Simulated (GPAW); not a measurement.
# HoTe (Fm-3m) in GPAW: further runs, part 3 of 3

GPAW 26.7.0. Earlier steps stand in the parts before.

## 4. Single point from a typed occupation, PBE+U, collinear spin, ferromagnetic start

File run.py:

```python
import numpy as np
from ase import Atoms
from ase.units import Ha
from gpaw import PW
from gpaw.dft import DFT
from gpaw.hubbard import aoom

atoms = Atoms(['Ho', 'Te'],
              cell=[[0.0, 3.03599961, 3.03599961],
                    [3.03599961, 0.0, 3.03599961],
                    [3.03599961, 3.03599961, 0.0]],
              scaled_positions=[[0.5, 0.5, 0.5],
                                [0.0, 0.0, 0.0]],
              pbc=True)
atoms.set_initial_magnetic_moments([4.0, 0.0])

def hold(setup, l, U, n_smm):
    """Build the Hubbard potential of this atom from a typed occupation matrix."""
    free = setup.hubbard_u.calculate

    def calculate(setup, D_sii):
        energy, dH_sii = free(setup, D_sii)
        m = 2 * l + 1
        first = np.cumsum([0] + [2 * x + 1 for x in setup.l_j])
        blocks = [slice(first[j], first[j] + m) for j, x in enumerate(setup.l_j) if x == l]
        for s, n_mm in enumerate(n_smm):
            _, V_ii = aoom(D_sii[s], l, setup.l_j, setup.n_j, setup.N0_q)
            for i1 in blocks:
                for i2 in blocks:
                    V_ii[i1, i2] *= U / Ha / 2 * (np.eye(m) - 2 * np.array(n_mm))
            dH_sii[s] = V_ii
        return energy, dH_sii

    setup.hubbard_u.calculate = calculate
    return free

# occupation matrices [spin][m][m'] in real spherical harmonics, m = -l ... l
start = {
    0: [[[1.0, 0.0, 0.0, 0.0, 0.0, 0.0, 0.0],
         [0.0, 1.0, 0.0, 0.0, 0.0, 0.0, 0.0],
         [0.0, 0.0, 1.0, 0.0, 0.0, 0.0, 0.0],
         [0.0, 0.0, 0.0, 1.0, 0.0, 0.0, 0.0],
         [0.0, 0.0, 0.0, 0.0, 1.0, 0.0, 0.0],
         [0.0, 0.0, 0.0, 0.0, 0.0, 1.0, 0.0],
         [0.0, 0.0, 0.0, 0.0, 0.0, 0.0, 1.0]],
        [[0.4417, 0.0282, 0.2652, -0.1165, -0.2482, -0.3163, 0.015],
         [0.0282, 0.3942, 0.1059, 0.4555, 0.0328, -0.116, 0.069],
         [0.2652, 0.1059, 0.6951, -0.0927, 0.3318, -0.1001, 0.0407],
         [-0.1165, 0.4555, -0.0927, 0.6085, 0.0064, -0.0573, 0.0723],
         [-0.2482, 0.0328, 0.3318, 0.0064, 0.5735, 0.2675, 0.0148],
         [-0.3163, -0.116, -0.1001, -0.0573, 0.2675, 0.2741, -0.0238],
         [0.015, 0.069, 0.0407, 0.0723, 0.0148, -0.0238, 0.0128]]],
}

dft = DFT(atoms,
          mode=PW(600),
          xc='PBE',
          kpts={'size': (5, 5, 5), 'gamma': True},
          occupations={'name': 'methfessel-paxton', 'order': 0, 'width': 0.05},
          setups={0: ':f,4.0'},
          nbands=30,
          convergence={'density': 0.0001, 'energy': 1e-05},
          maxiter=120,
          symmetry={'point_group': False},
          converge=False,
          txt='gpaw.txt')
free = {a: hold(dft.setups[a], l, 4, start[a]) for a, l in {0: 3}.items()}
dft.converge(steps=9)
for a, calculate in free.items():
    dft.setups[a].hubbard_u.calculate = calculate
dft.converge()
print(f'Energy: {dft.calculate_energy():.6f} eV')
print('Forces (eV/A):')
print(dft.calculate_forces().round(4))
print('Stress (eV/A^3):', dft.calculate_stress().round(6))
print('Moments:', dft.magmoms()[1][:, 2].round(3))
dft.write_converged()
dft.write_gpw_file('gs.gpw')
for a, l in {0: 3}.items():
    setup = dft.setups[a]
    for s, D_ii in enumerate(dft.density.D_asii[a]):
        n_mm = aoom(D_ii, l, setup.l_j, setup.n_j, setup.N0_q)[0]
        print(f'atom {a} spin {s} trace {n_mm.trace():.4f} eigenvalues', *np.linalg.eigvalsh(n_mm).round(3))
        np.savetxt(f'occupation-{a}-{s}.dat', n_mm, fmt='%8.4f')
```

Potentials or basis: GPAW PAW data sets (gpaw-data 1.2.1), pw.

Started as:

```sh
OMP_NUM_THREADS=1 python run.py
```

gpaw.txt:

```text
Diagonalizing LCAO Hamiltonian
Converting LCAO to pw mode

                Ho

       Te

Atoms  # Å, Bohr magnetons
|   | symbol |        x |        y |        z |    initial magnetic moments |
|---|--------|----------|----------|----------|-----------------------------|
| 0 |     Ho | 3.036000 | 3.036000 | 3.036000 | ( 0.0000,  0.0000,  4.0000) |
| 1 |     Te | 0.000000 | 0.000000 | 0.000000 | ( 0.0000,  0.0000,  0.0000) |

Unit cell  # Å
| periodic |        x |        y |        z |  lengths |    angles |
|----------|----------|----------|----------|----------|-----------|
|      yes | 0.000000 | 3.036000 | 3.036000 | 4.293552 | 60.000000 |
|      yes | 3.036000 | 0.000000 | 3.036000 | 4.293552 | 60.000000 |
|      yes | 3.036000 | 3.036000 | 0.000000 | 4.293552 | 60.000000 |

Number of symmetries: 1
Symmetry operations  # r_c * U_cc + t_c -> r_c
|   | kind |            matrix            |
|---|------|------------------------------|
| 0 |  E   |  1, 0, 0,  0, 1, 0,  0, 0, 1 |

BZ-sampling:
  Number of BZ points: 125
  Number of IBZ points: 63

  Monkhorst-Pack size: [5, 5, 5]
  Monkhorst-Pack shift: [0, 0, 0]

K-points  # in reciprocal-cell coordinates
|     |                                coordinates |     weight |
|-----|--------------------------------------------|------------|
|   0 | (  0.00000000,   0.00000000,   0.00000000) | 0.00800000 |
|   1 | (  0.00000000,   0.00000000,   0.20000000) | 0.01600000 |
|   2 | (  0.00000000,   0.00000000,   0.40000000) | 0.01600000 |
|   3 | (  0.00000000,   0.20000000,  -0.40000000) | 0.01600000 |
|   4 | (  0.00000000,   0.20000000,  -0.20000000) | 0.01600000 |
|   5 | (  0.00000000,   0.20000000,   0.00000000) | 0.01600000 |
|   6 | (  0.00000000,   0.20000000,   0.20000000) | 0.01600000 |
|   7 | (  0.00000000,   0.20000000,   0.40000000) | 0.01600000 |
|   8 | (  0.00000000,   0.40000000,  -0.40000000) | 0.01600000 |
|   9 | (  0.00000000,   0.40000000,  -0.20000000) | 0.01600000 |
| ... |                                            |            |
|  62 | (  0.40000000,   0.40000000,   0.40000000) | 0.01600000 |

Plane wave coefficients: 1893
Cutoff: 600.0 eV

Spin-components: 2 (collinear spins)
Bands:           30
Projectors:      13
Spin-degeneracy: 1
Datatype:        complex128

Parallelization:
  kpt:    1
  domain: 1
  band:   1

Density:
  Valence electrons: 27.0
  Components: 2
  Grid points: [25 25 25]
  Charge: 0.0  # |e|

Potential:
  Grid points: [25 25 25]

species:
  Ho:
    name:    Holmium
    Z:       67.0
    valence: 21
    core:    46
    charge:  0.0  # [|e|]
    Hubbard: {U: 4.0,  # eV
              l: 3,
              scale: True}
    compensation charges:
      type: gauss
      rc: 0.35  # [Å]
      lmax: 2
    cutoffs:
      filter: 1.17  # [Å]
      core: 1.75  # [Å]
    projectors
    | kind |    occ | energy [eV] | rcut [Å] |
    |------|--------|-------------|----------|
    |   5s |  2.000 |     -50.378 |    1.164 |
    |   6s |  2.000 |      -3.789 |    1.164 |
    |   5p |  6.000 |     -25.868 |    1.164 |
    |   6p |  0.000 |      -1.147 |    1.164 |
    |   5d |  0.000 |      -1.042 |    1.164 |
    |   4f | 11.000 |      -3.138 |    1.164 |
    |    d |        |      26.169 |    1.164 |
    |    f |        |      24.074 |    1.164 |

    Using partial waves for Ho as LCAO basis

  Te:
    name:    Tellurium
    Z:       52.0
    valence: 6
    core:    46
    charge:  0.0  # [|e|]
    compensation charges:
      type: gauss
      rc: 0.36  # [Å]
      lmax: 2
    cutoffs:
      filter: 2.09  # [Å]
      core: 3.17  # [Å]
    projectors
    | kind |    occ | energy [eV] | rcut [Å] |
    |------|--------|-------------|----------|
    |   5s |  2.000 |     -15.089 |    1.180 |
    |   5p |  4.000 |      -5.955 |    1.196 |
    |    s |        |      12.123 |    1.180 |
    |    p |        |      21.256 |    1.196 |
    |    d |        |       0.000 |    1.238 |

    Using partial waves for Te as LCAO basis

Reference energy: -528097.642946  # eV

eigensolver:
  PPCG
  Converge bands: occupied
  niter=2

density mixing:
  MSR1-Mixer
  Pratt-step length: 0.05
  Maximum mixing coefficient: 0.75
  Old densities: 10
  SVD Regularization: 0.005
  Good broyden scale: 1.0
  Trust region scale: 1.0
  Backstep threshold: 4.0
  History deletion threshold: 6.0
  Fourier metric: weight=20.0, sigma=0.015

occupation numbers:
  Methfessel-Paxton:
    width: 0.0500  # eV
    order: 0

poisson solver:
  ecut: 4800.0  # eV

xc functional:
  name: PBE with 2 nearest neighbor stencil

convergence criteria:
- Maximum integral of absolute [dens]ity change: 0.0001 electrons / valence electron
- Maximum [total energy] change in last 3 cyles: 1e-05 eV / valence electron
- Maximum integral of absolute [eigenst]ate change: 4e-08 eV^2 / valence electron
maximum number of iterations: 120

SCF iterations
|iter     | |      energy | eigst |  dens |  magmom |
|---------|-|-------------|-------|-------|---------|
|iter:   1| |  -20.390251 | -0.01 |       |  +3.8291|
|iter:   2| |  -12.368498 | -0.97 | -0.38 |  +3.6580|
|iter:   3| |  -11.983279 | -3.02 | -1.15 |  +3.6632|
|iter:   4| |  -10.371322 | -2.75 | -1.18 |  +3.6904|
|iter:   5| |   -9.103206 | -2.79 | -1.32 |  +3.7204|
|iter:   6| |   -8.501233 | -3.14 | -1.53 |  +3.7442|
|iter:   7| |   -8.393735 | -2.93 | -1.81 |  +3.7755|
|iter:   8| |   -8.453932 | -3.44 | -1.49 |  +3.7123|
convergence criteria:
- Maximum integral of absolute [dens]ity change: 0.0001 electrons / valence electron
- Maximum [total energy] change in last 3 cyles: 1e-05 eV / valence electron
- Maximum integral of absolute [eigenst]ate change: 4e-08 eV^2 / valence electron
maximum number of iterations: 120

SCF iterations
|iter     | |      energy | eigst |  dens |  magmom |
|---------|-|-------------|-------|-------|---------|
|iter:   1| |   -8.418930 | -6.88 |       |  +3.7229|
|iter:   2| |   -8.975729 | -4.57 | -2.34 |  +3.7244|
|iter:   3| |   -8.971400 | -5.70 | -1.20 |  +3.7231|
|iter:   4| |   -9.151142 | -1.49 | -1.20 |  +3.5716|
|iter:   5| |   -8.988151 | -1.45 | -1.19 |  +3.7254|
|iter:   6| |   -8.973225 | -3.60 | -1.20 |  +3.7233|
|iter:   7| |   -8.953063 | -4.98 | -1.20 |  +3.7205|
|iter:   8| |   -8.838530 | -3.45 | -1.20 |  +3.7036|
|iter:   9| |   -8.791464 | -3.99 | -1.23 |  +3.6952|
|iter:  10| |   -8.744087 | -4.04 | -1.25 |  +3.6859|
[... 63 further cycles ...]
|iter:  74| |   -9.207189c| -6.36 | -3.62 |  +3.3839|
|iter:  75| |   -9.207286 | -5.83 | -4.24c|  +3.3839|
|iter:  76| |   -9.207273c| -5.85 | -3.98 |  +3.3839|
|iter:  77| |   -9.207324c| -5.78 | -3.61 |  +3.3839|
|iter:  78| |   -9.207343c| -6.37 | -4.02c|  +3.3839|
|iter:  79| |   -9.207403c| -5.79 | -3.80 |  +3.3839|
|iter:  80| |   -9.207359c| -6.10 | -3.38 |  +3.3839|
|iter:  81| |   -9.207418c| -6.46 | -4.35c|  +3.3839|
|iter:  82| |   -9.207489c| -5.79 | -4.22c|  +3.3839|
|iter:  83| |   -9.207497c| -7.82c| -4.11c|  +3.3839|
SCF steps: 83
Energy contributions relative to reference atoms: (reference = -528097.642946)

Energy contributions:
  Kinetic:          -5.015957
  Coulomb:           5.996076
  Zero:              0.682606
  External:          0.000000
  Xc:              -10.866970
  Entropy:          -0.006502
  Spinorbit:         0.000000
  ----------------------------
  Free energy:      -9.210748
  Extrapolated:     -9.207497

Forces  # eV/Ang
|        x |        y |        z |
|----------|----------|----------|
|  0.00000 |  0.00000 | -0.00000 |  # Ho   0
| -0.00000 | -0.00000 | -0.00000 |  # Te   1

Stress tensor  # eV/Ang^3
|         x |         y |         z |
|-----------|-----------|-----------|
| -0.040684 | -0.000065 |  0.000008 |
| -0.000065 | -0.044752 | -0.000010 |
|  0.000008 | -0.000010 | -0.044739 |

Total magnetic moment: (0.000000, 0.000000, 3.383937)

Local magnetic moments
|        x |        y |         z |
|----------|----------|-----------|
| 0.000000 | 0.000000 |  3.382249 |  # Ho   0
| 0.000000 | 0.000000 | -0.009949 |  # Te   1

Fermi level: 9.312
Eigenvalues  # (at kpt = [0.000, 0.000, 0.000])
| band index |      eig [eV] | occ [0-1] |      eig [eV] | occ [0-1] |
|------------|---------------|-----------|---------------|-----------|
|          0 |       -38.783 |     1.000 |       -37.276 |     1.000 |
|        ... |               |           |               |           |
|          5 |         4.305 |     1.000 |         6.903 |     1.000 |
|          6 |         4.392 |     1.000 |         6.903 |     1.000 |
|          7 |         4.392 |     1.000 |         7.279 |     1.000 |
|          8 |         5.012 |     1.000 |         7.624 |     1.000 |
|          9 |         5.447 |     1.000 |         8.457 |     1.000 |
|         10 |         5.448 |     1.000 |         8.458 |     1.000 |
[... 8 lines left out ...]
|         19 |        10.907 |     0.000 |        11.774 |     0.000 |
|         20 |        11.207 |     0.000 |        11.775 |     0.000 |
|        ... |               |           |               |           |
|         29 |        25.510 |     0.000 |        25.720 |     0.000 |

No gap
No difference between direct/indirect transitions
Writing to gs.gpw (mode='')

  __  _  _
 | _ |_)|_||  |
 |__||  | ||/\| - 26.7.0

Input parameters:
  mode=PW(ecut=600.0),
  convergence={'density': 0.0001, 'energy': 1e-05},
  kpts=MonkhorstPack(size=(5, 5, 5), gamma=True),
  maxiter=120,
  nbands=30,
  occupations=Occupations(name='methfessel-paxton', order=0, width=0.05),
  setups={0: ':f,4.0'},
  symmetry=Symmetry(point_group=False),
  xc=XC(name='PBE')
# Writing to gs.gpw (mode='')
```

Wall time 9 min (1 thread of Intel Xeon 6975P-C (Granite Rapids), shared host); peak memory 0.32 GiB.

The run converged, but a check on its numbers failed (symmetry, net force, bounds or a known fault of this set-up), so they aren't taken as properties of the crystal.

Caveat: the cutoff is short for stress and forces, so pressures can be off by a GPa or more; one-centre terms of the f shell are cut off; the occupation matrix was held by a function in the script for the first cycles and then freed; the end state hangs on it; the magnetic or orbital state may not be the lowest; the result breaks the symmetry of the cell; spin-orbit coupling is left out, which moves the levels of the heavy elements.
